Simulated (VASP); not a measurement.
# Driving VASP from ASE on SiC, part 2 of 3

Do ASE scripts that read SiC from different structure formats give one answer, and do several routes find one equilibrium volume? All runs use PBE. Left out of this account: 1 further run (fields: a reference on another mesh). The start is a computed cell from the Materials Project.

VASP 6.6.1; PBE; plane waves and PAW (Si, C).

So far. Step 2 (Total energy, forces and stress (PBE, through ASE)): The pressure is 3.86 GPa and the largest force 0.006 eV/Å, so the cell is not at a minimum at these settings. Step 3 (Self-consistent run (PBE, through ASE)): The energy lies +0.20 meV an atom from the first script, on another mesh.

### Step 4. Full relaxation (PBE, through ASE)

Properties are meant for the cell that this level of theory prefers, so cell and atoms are relaxed first (ISIF = 3) until forces and stress are small; EDIFFG sets the threshold.

Input file run.py:

```python
import numpy as np
from ase.calculators.vasp import Vasp
from ase.io import read

atoms = read('SiC.cif')

calc = Vasp(
    xc='pbe',
    pp='PBE',
    prec='Accurate',
    encut=520,
    ediff=1e-06,
    nelm=100,
    ismear=-1,
    sigma=0.05,
    lreal=False,
    algo='Normal',
    nbands=24,
    lorbit=11,
    lwave=False,
    lcharg=False,
    kpar=8,
    ibrion=2,
    nsw=60,
    isif=3,
    ediffg=-0.01,
    pp_version='64',
    setups={'Si': '', 'C': ''},
    kpts=(9, 9, 3),
    gamma=True,
    txt='vasp.out',
)
atoms.calc = calc

print("energy (eV):", round(atoms.get_potential_energy(), 6))
print("Fermi level (eV):", round(calc.get_fermi_level(), 4))
print("forces (eV/A):")
print(np.round(atoms.get_forces(), 4))
print("stress (GPa, Voigt, tension positive):", np.round(atoms.get_stress() * 160.21766, 3))
print("cell (A, degrees):", np.round(atoms.cell.cellpar(), 4))
print("volume (A^3):", round(atoms.get_volume(), 4))
print("positions:")
print(np.round(atoms.get_scaled_positions(), 5))
```

Input file SiC.cif:

```cif
data_SiC
_cell_length_a 3.07569415
_cell_length_b 3.07569415
_cell_length_c 10.07064648
_cell_angle_alpha 90.00000000
_cell_angle_beta 90.00000000
_cell_angle_gamma 120.00000000
_space_group_name_H-M_alt 'P1'
_space_group_name_Hall 'P 1'
_space_group_IT_number 1
loop_
_space_group_symop_operation_xyz
'x,y,z'
loop_
_atom_site_label
_atom_site_type_symbol
_atom_site_symmetry_multiplicity
_atom_site_Wyckoff_symbol
_atom_site_fract_x
_atom_site_fract_y
_atom_site_fract_z
_atom_site_occupancy
Si1 Si 1 a 0.6666666700 0.3333333300 0.9378419800 1
Si2 Si 1 a 0.3333333300 0.6666666700 0.4378419800 1
Si3 Si 1 a 0.0000000000 0.0000000000 0.6878943800 1
Si4 Si 1 a 0.0000000000 0.0000000000 0.1878943800 1
C1 C 1 a 0.6666666700 0.3333333300 0.7498025900 1
C2 C 1 a 0.3333333300 0.6666666700 0.2498025900 1
C3 C 1 a 0.0000000000 0.0000000000 0.5004600500 1
C4 C 1 a 0.0000000000 0.0000000000 0.0004600500 1
```

The projector-augmented-wave data sets are Si and C (PBE family, release 64).

Launch:

```sh
$ export ASE_VASP_COMMAND="mpirun -np 8 vasp_std"
$ python run.py
```

Output:

```text
energy (eV): -60.247762
Fermi level (eV): 9.0191
forces (eV/A):
[[ 0.      0.      0.0067]
 [ 0.      0.      0.0067]
 [ 0.      0.     -0.0004]
 [-0.      0.     -0.0004]
 [-0.     -0.     -0.0034]
 [-0.      0.     -0.0034]
 [ 0.      0.     -0.0029]
 [ 0.      0.     -0.0029]]
stress (GPa, Voigt, tension positive): [ 0.012  0.012 -0.026 -0.    -0.    -0.   ]
cell (A, degrees): [  3.094    3.094   10.1283  90.      90.     120.    ]
volume (A^3): 83.965
positions:
[[6.6667e-01 3.3333e-01 9.3783e-01]
 [3.3333e-01 6.6667e-01 4.3783e-01]
 [0.0000e+00 0.0000e+00 6.8790e-01]
 [0.0000e+00 0.0000e+00 1.8790e-01]
 [6.6667e-01 3.3333e-01 7.4982e-01]
 [3.3333e-01 6.6667e-01 2.4982e-01]
 [0.0000e+00 0.0000e+00 5.0045e-01]
 [0.0000e+00 0.0000e+00 4.5000e-04]]
```

Elapsed: 18 s, on 8 MPI ranks of Intel Xeon Platinum 8259CL at 2.50GHz (Skylake/Cascade Lake), shared host; peak memory 1.9 GiB.

ASE turned this into the INCAR:

```
ENCUT = 520.000000
SIGMA = 0.050000
EDIFF = 1.00e-06
EDIFFG = -1.00e-02
ALGO = Normal
GGA = PE
PREC = Accurate
IBRION = 2
ISIF = 3
ISMEAR = -1
KPAR = 8
LORBIT = 11
NBANDS = 24
NELM = 100
NSW = 60
LCHARG = .FALSE.
LWAVE = .FALSE.
LREAL = .FALSE.
```

ASE turned this into the KPOINTS:

```
KPOINTS created by Atomic Simulation Environment
0
Gamma
9 9 3
0 0 0
```

VASP's own log, vasp.out:

```text
[... set-up lines as in an earlier step ...]
 entering main loop
       N       E                     dE             d eps       ncg     rms          rms(c)
DAV:   1     0.783287789817E+02    0.78329E+02   -0.14654E+04  1152   0.121E+03
DAV:   2    -0.607710956324E+02   -0.13910E+03   -0.12976E+03  1576   0.200E+02
DAV:   3    -0.675926964938E+02   -0.68216E+01   -0.67793E+01  1520   0.434E+01
DAV:   4    -0.676844695959E+02   -0.91773E-01   -0.91677E-01  1520   0.586E+00
DAV:   5    -0.676863344631E+02   -0.18649E-02   -0.18646E-02  1528   0.787E-01    0.177E+01
DAV:   6    -0.604365945798E+02    0.72497E+01   -0.21314E+01  1480   0.209E+01    0.794E+00
DAV:   7    -0.602628030696E+02    0.17379E+00   -0.20874E+00  1600   0.670E+00    0.341E+00
DAV:   8    -0.602323802059E+02    0.30423E-01   -0.11847E-01  1392   0.173E+00    0.982E-01
DAV:   9    -0.602298935897E+02    0.24866E-02   -0.16775E-02  1496   0.729E-01    0.163E-01
DAV:  10    -0.602303817891E+02   -0.48820E-03   -0.13833E-03  1520   0.195E-01    0.779E-02
DAV:  11    -0.602304582436E+02   -0.76455E-04   -0.19791E-04  1472   0.911E-02    0.161E-02
DAV:  12    -0.602304603939E+02   -0.21503E-05   -0.82400E-06  1512   0.163E-02    0.574E-03
DAV:  13    -0.602304613241E+02   -0.93024E-06   -0.53727E-07  1072   0.441E-03
   1 F= -.60230461E+02 E0= -.60230461E+02  d E =-.602305E+02
 curvature:   0.00 expect dE= 0.000E+00 dE for cont linesearch  0.000E+00
 trial: gam= 0.00000 g(F)=  0.649E-05 g(S)=  0.716E-01 ort = 0.000E+00 (trialstep = 0.100E+01)
 search vector abs. value=  0.716E-01
 bond charge predicted
       N       E                     dE             d eps       ncg     rms          rms(c)
DAV:   1    -0.602576860215E+02   -0.27226E-01   -0.11487E+00  1400   0.678E+00    0.128E+00
DAV:   2    -0.602356555094E+02    0.22031E-01   -0.43374E-02  1464   0.114E+00    0.634E-01
DAV:   3    -0.602301587769E+02    0.54967E-02   -0.15037E-02  1464   0.580E-01    0.126E-01
DAV:   4    -0.602295416589E+02    0.61712E-03   -0.15730E-03  1528   0.188E-01    0.582E-02
DAV:   5    -0.602294226657E+02    0.11899E-03   -0.13144E-04  1480   0.592E-02    0.476E-02
DAV:   6    -0.602294101447E+02    0.12521E-04   -0.71376E-06  1536   0.149E-02    0.117E-02
DAV:   7    -0.602294055486E+02    0.45961E-05   -0.86569E-06  1456   0.126E-02    0.481E-03
DAV:   8    -0.602294056155E+02   -0.66844E-07   -0.26159E-07   984   0.314E-03
   2 F= -.60229406E+02 E0= -.60229406E+02  d E =0.105571E-02
 trial-energy change:    0.001056  1 .order    0.000094   -0.071604    0.071792
 step:   0.4893(harm=  0.4993)  dis= 0.00013  next Energy=   -60.247866 (dE=-0.174E-01)
 bond charge predicted
       N       E                     dE             d eps       ncg     rms          rms(c)
DAV:   1    -0.602550330902E+02   -0.25628E-01   -0.30474E-01  1408   0.353E+00    0.660E-01
DAV:   2    -0.602493266419E+02    0.57064E-02   -0.12226E-02  1456   0.596E-01    0.325E-01
DAV:   3    -0.602479333728E+02    0.13933E-02   -0.36898E-03  1480   0.290E-01    0.641E-02
DAV:   4    -0.602477824692E+02    0.15090E-03   -0.34880E-04  1512   0.896E-02    0.298E-02
DAV:   5    -0.602477602874E+02    0.22182E-04   -0.29744E-05  1440   0.281E-02    0.251E-02
DAV:   6    -0.602477622880E+02   -0.20006E-05   -0.18337E-06  1160   0.820E-03    0.136E-02
DAV:   7    -0.602477615279E+02    0.76005E-06   -0.22494E-06  1048   0.697E-03
   3 F= -.60247762E+02 E0= -.60247762E+02  d E =-.173002E-01
 curvature:  -0.25 expect dE=-0.197E-05 dE for cont linesearch -0.773E-10
 trial: gam= 0.00004 g(F)=  0.635E-05 g(S)=  0.154E-05 ort = 0.471E-05 (trialstep = 0.898E+00)
 search vector abs. value=  0.789E-05
 reached required accuracy - stopping structural energy minimisation
```

Parts of OUTCAR (step 4):

```text
 Found     24 irreducible k-points:

   NELECT =      32.0000    total number of electrons

 E-fermi :   9.0191

 k-point     1 :       0.0000    0.0000    0.0000
  band No.  band energies     occupation
    ...
     12       7.4322      2.00000
     13       7.4322      2.00000
     14       7.9613      2.00000
     15       8.0139      2.00000
     16       8.0139      2.00000
     17      12.9751      0.00000
     18      13.5550      0.00000
     19      14.1354      0.00000
     20      14.1935      0.00000
     21      14.8927      0.00000
    ...

 k-point     2 :       0.1111    0.0000    0.0000
  band No.  band energies     occupation
    ...
     12       7.0556      2.00000
     13       7.1432      2.00000
     14       7.2434      2.00000
     15       7.8171      2.00000
     16       7.9138      2.00000
     17      13.2937      0.00000
     18      13.9130      0.00000
     19      13.9807      0.00000
     20      14.5201      0.00000
     21      14.7745      0.00000
    ...

  Total       -0.0061024     -0.0061024      0.0134286      0.0000000      0.0000000      0.0000000
  in kB       -0.1164432     -0.1164432      0.2562383      0.0000000      0.0000000      0.0000000
  external PRESSURE =       0.0077840 kB  Pullay stress =       0.0000000 kB

  energy-cutoff  :      520.00
  volume of cell :       83.97
      direct lattice vectors                 reciprocal lattice vectors
     3.093964485  0.000000000  0.000000000     0.323209916  0.186605332  0.000000000
    -1.546982242  2.679451842  0.000000000    -0.000000000  0.373210664  0.000000000
     0.000000000  0.000000000 10.128315038     0.000000000  0.000000000  0.098733106

 POSITION                                       TOTAL-FORCE (eV/Angst)
 -----------------------------------------------------------------------------------
      1.54698      0.89315      9.49864         0.000000      0.000000      0.006731
     -0.00000      1.78630      4.43448         0.000000      0.000000      0.006731
      0.00000      0.00000      6.96726         0.000000      0.000000     -0.000363
      0.00000      0.00000      1.90311        -0.000000      0.000000     -0.000363
      1.54698      0.89315      7.59437        -0.000000     -0.000000     -0.003426
     -0.00000      1.78630      2.53021        -0.000000      0.000000     -0.003426
     -0.00000      0.00000      5.06875         0.000000      0.000000     -0.002941
      0.00000      0.00000      0.00459         0.000000      0.000000     -0.002941
 -----------------------------------------------------------------------------------
    total drift:                                0.000000      0.000000     -0.001043

  FREE ENERGIE OF THE ION-ELECTRON SYSTEM (eV)
  ---------------------------------------------------
  free  energy   TOTEN  =       -60.2477615279 eV

  energy  without entropy=      -60.2477615279  energy(sigma->0) =      -60.24776153

 reached required accuracy - stopping structural energy minimisation

 total charge
# of ion       s       p       d       tot
------------------------------------------
    1        0.706   0.960   0.000   1.666
    2        0.706   0.960   0.000   1.666
    3        0.707   0.958   0.000   1.665
    4        0.707   0.958   0.000   1.665
    5        0.836   1.697   0.000   2.533
    6        0.836   1.697   0.000   2.533
    7        0.836   1.695   0.000   2.531
    8        0.836   1.695   0.000   2.531
--------------------------------------------------
tot          6.171  10.619   0.000  16.790

[... 8 parts as in an earlier step ...]

[... 5 further parts left out ...]
```

The run keeps the 12 symmetry operations of its start, so it cannot find a distortion of lower symmetry.

Relaxation path:

| step | energy less that of the first step (eV) | largest force (eV/Å) | pressure (GPa) | volume (Å³) |
| --- | --- | --- | --- | --- |
| 1 | 0.0000 | 0.0056 | 3.86 | 82.50 |
| 2 | 0.0011 | 0.0177 | -3.74 | 85.51 |
| 3 | -0.0173 | 0.0067 | 0.00 | 83.97 |

| conventional cell, symmetrised | before | after | change |
| --- | --- | --- | --- |
| a (Å) | 3.076 | 3.094 | +0.6 % |
| b (Å) | 3.076 | 3.094 | +0.6 % |
| c (Å) | 10.071 | 10.128 | +0.6 % |
| volume (Å³/atom) | 10.31 | 10.50 | +1.8 % |

The relaxed structure:

```
Si C
1.0
     3.09396    0.00000    0.00000
    -1.54698    2.67945    0.00000
     0.00000    0.00000   10.12832
Si C
4 4
Direct
  0.66667 0.33333 0.93783
  0.33333 0.66667 0.43783
  0.00000 0.00000 0.68790
  0.00000 0.00000 0.18790
  0.66667 0.33333 0.74982
  0.33333 0.66667 0.24982
  0.00000 0.00000 0.50045
  0.00000 0.00000 0.00045
```

This step gave:

```yaml
irreducible_k_points: 24
free_energy_toten: -60.2478 eV
fermi_energy: 9.019 eV
pressure: 7.78e-4 GPa
conduction_bottom_at_k: 0.4444, 0, 0
least_direct_gap_at_k: 0.4444, 0, 0
scf_cycles_over_all_ionic_steps: 28
gap_on_the_k_mesh: 2.332 eV
least_direct_gap_on_the_k_mesh: 3.416 eV
```

It ends with a largest force of 0.007 eV/Å and a pressure of 0.00 GPa.

### Step 5. Energy against volume, from ASE (PBE)

An ASE loop scales the volume and fits the energies, which gives the bulk modulus from energies alone.

Input file run.py:

```python
import numpy as np
from ase.calculators.vasp import Vasp
from ase.io import read
from ase.eos import EquationOfState
from ase.units import GPa

atoms = read('structure.vasp')

calc = Vasp(
    xc='pbe',
    pp='PBE',
    prec='Accurate',
    encut=520,
    ediff=1e-06,
    nelm=100,
    ismear=-1,
    sigma=0.05,
    lreal=False,
    algo='Normal',
    nbands=24,
    lorbit=11,
    lwave=False,
    lcharg=False,
    kpar=8,
    isif=2,
    pp_version='64',
    setups={'Si': '', 'C': ''},
    kpts=(9, 9, 3),
    gamma=True,
    txt='vasp.out',
)
atoms.calc = calc

cell, volumes, energies = atoms.get_cell(), [], []
for x in [0.94, 0.96, 0.98, 1.0, 1.02, 1.04, 1.06]:
    atoms.set_cell(cell * x ** (1 / 3), scale_atoms=True)
    volumes.append(atoms.get_volume())
    energies.append(atoms.get_potential_energy())
    print(f"{x:.2f}  V = {volumes[-1]:.4f} A^3  E = {energies[-1]:.6f} eV")
v0, e0, b0 = EquationOfState(volumes, energies, eos="birchmurnaghan").fit()
print(f"V0 = {v0:.4f} A^3  E0 = {e0:.6f} eV  B0 = {b0 / GPa:.2f} GPa")
```

Input file structure.vasp:

```
SiC
1.0
    3.0756941497      0.0000000000      0.0000000000
   -1.5378470748      2.6636292679      0.0000000000
    0.0000000000      0.0000000000     10.0706464800
Si C
4 4
Direct
    0.6666666700      0.3333333300      0.9378419800
    0.3333333300      0.6666666700      0.4378419800
    0.0000000000      0.0000000000      0.6878943800
    0.0000000000      0.0000000000      0.1878943800
    0.6666666700      0.3333333300      0.7498025900
    0.3333333300      0.6666666700      0.2498025900
    0.0000000000      0.0000000000      0.5004600500
    0.0000000000      0.0000000000      0.0004600500
```

Output:

```text
0.94  V = 77.5536 A^3  E = -59.876334 eV
0.96  V = 79.2037 A^3  E = -60.049638 eV
0.98  V = 80.8538 A^3  E = -60.165933 eV
1.00  V = 82.5039 A^3  E = -60.230461 eV
1.02  V = 84.1539 A^3  E = -60.247974 eV
1.04  V = 85.8040 A^3  E = -60.222848 eV
1.06  V = 87.4541 A^3  E = -60.159016 eV
V0 = 83.9817 A^3  E0 = -60.248212 eV  B0 = 212.74 GPa
```

Wall time 55 s (8 MPI ranks); peak memory 1.8 GiB; 6.7 min of CPU time.

ASE turned this into the INCAR:

```
ENCUT = 520.000000
SIGMA = 0.050000
EDIFF = 1.00e-06
ALGO = Normal
GGA = PE
PREC = Accurate
ISIF = 2
ISMEAR = -1
KPAR = 8
LORBIT = 11
NBANDS = 24
NELM = 100
LCHARG = .FALSE.
LWAVE = .FALSE.
LREAL = .FALSE.
```

ASE turned this into the KPOINTS:

```
KPOINTS created by Atomic Simulation Environment
0
Gamma
9 9 3
0 0 0
```

VASP's own log, vasp.out (the last of its runs):

```text
[banner, memory and clock lines left out]
running    8 mpi-ranks, on    1 nodes
 distrk:  each k-point on    1 cores,    8 groups
 distr:  one band on    1 cores,    1 groups

 POSCAR found type information on POSCAR SiC
 POSCAR found :  2 types and       8 ions
 [... a notice as in an earlier step ...]

 LDA part: xc-table for (Slater+PW92), standard interpolation
 POSCAR, INCAR and KPOINTS ok, starting setup
 FFT: planning ... GRIDC
 FFT: planning ... GRID_SOFT
 FFT: planning ... GRID
 WAVECAR not read
 WARNING: random wavefunctions but no delay for mixing, default for NELMDL
 entering main loop
       N       E                     dE             d eps       ncg     rms          rms(c)
DAV:   1     0.771934834710E+02    0.77193E+02   -0.14490E+04  1152   0.120E+03
DAV:   2    -0.596606660279E+02   -0.13685E+03   -0.12754E+03  1616   0.194E+02
DAV:   3    -0.668826467324E+02   -0.72220E+01   -0.71719E+01  1536   0.436E+01
DAV:   4    -0.669855991734E+02   -0.10295E+00   -0.10280E+00  1496   0.612E+00
DAV:   5    -0.669878135604E+02   -0.22144E-02   -0.22140E-02  1544   0.843E-01    0.165E+01
DAV:   6    -0.602961772455E+02    0.66916E+01   -0.20693E+01  1504   0.202E+01    0.731E+00
DAV:   7    -0.601893003389E+02    0.10688E+00   -0.17816E+00  1600   0.620E+00    0.325E+00
DAV:   8    -0.601605772132E+02    0.28723E-01   -0.10058E-01  1400   0.162E+00    0.969E-01
DAV:   9    -0.601583880728E+02    0.21891E-02   -0.15685E-02  1496   0.707E-01    0.167E-01
DAV:  10    -0.601589239376E+02   -0.53586E-03   -0.15515E-03  1536   0.200E-01    0.806E-02
DAV:  11    -0.601590126408E+02   -0.88703E-04   -0.26607E-04  1480   0.100E-01    0.168E-02
DAV:  12    -0.601590150071E+02   -0.23663E-05   -0.98190E-06  1488   0.186E-02    0.630E-03
DAV:  13    -0.601590161909E+02   -0.11839E-05   -0.69970E-07  1128   0.502E-03    0.154E-03
DAV:  14    -0.601590164192E+02   -0.22826E-06   -0.10690E-07  1016   0.178E-03
   1 F= -.60159016E+02 E0= -.60159016E+02  d E =-.296174E-10
```

From OUTCAR (step 5):

```text
   ENCUT  =  520.0 eV  38.22 Ry    6.18 a.u.   5.83  5.83 19.09*2*pi/ulx,y,z

   NELECT =      32.0000    total number of electrons

 E-fermi :   8.6152

 k-point     1 :       0.0000    0.0000    0.0000
  band No.  band energies     occupation
    ...
     12       6.9886      2.00000
     13       6.9886      2.00000
     14       7.5135      2.00000
     15       7.5655      2.00000
     16       7.5655      2.00000
     17      12.1839      0.00000
     18      12.7628      0.00000
     19      13.2183      0.00000
     20      13.3819      0.00000
     21      14.1967      0.00000
    ...

  Total       -4.3737930     -4.3737930     -4.3570410     -0.0000000      0.0000000      0.0000000
  in kB      -80.1288057    -80.1288057    -79.8219056     -0.0000000      0.0000000      0.0000000
  external PRESSURE =     -80.0265057 kB  Pullay stress =       0.0000000 kB

 POSITION                                       TOTAL-FORCE (eV/Angst)
 -----------------------------------------------------------------------------------
      1.56801      0.90529      9.62991         0.000000     -0.000000      0.013105
     -0.00000      1.81058      4.49583        -0.000000     -0.000000      0.013105
      0.00000      0.00000      7.06341         0.000000     -0.000000     -0.005178
      0.00000      0.00000      1.92933        -0.000000     -0.000000     -0.005178
      1.56801      0.90529      7.69909        -0.000000     -0.000000     -0.004342
     -0.00000      1.81058      2.56501         0.000000      0.000000     -0.004342
      0.00000      0.00000      5.13880         0.000000     -0.000000     -0.003586
      0.00000      0.00000      0.00472        -0.000000     -0.000000     -0.003586
 -----------------------------------------------------------------------------------
    total drift:                               -0.000000     -0.000000      0.000579

  FREE ENERGIE OF THE ION-ELECTRON SYSTEM (eV)
  ---------------------------------------------------
  free  energy   TOTEN  =       -60.1590164192 eV

  energy  without entropy=      -60.1590164191  energy(sigma->0) =      -60.15901642

[... 5 parts as in an earlier step ...]

[... 11 further parts left out ...]
```

This step gave:

```
bulk modulus                  : 212.7 GPa
equilibrium volume of the fit : 10.50 Å³/atom
```

The fitted volume lies +0.02 % from the relaxed one.

(Continued in part 3 of 3.)

[Lines on the potential files, build, host, timing and source positions are cut from VASP's logs without a mark.]

[Logs are printed without paths, hosts, clocks, repeated set-up lines and the standing remarks that a program may print on its own settings, such as how far it seeks lower states.]

[Hosts, paths, dates, database ids (printed as entryN), source tags and the programs' standing remarks are cut or masked in the printed files.]

[A measured line is paired with the nearest computed mode of its activity, which favours agreement.]

[In band tables of VASP the shares of atoms and orbitals are scaled to a sum of 1 inside the atoms' spheres.]
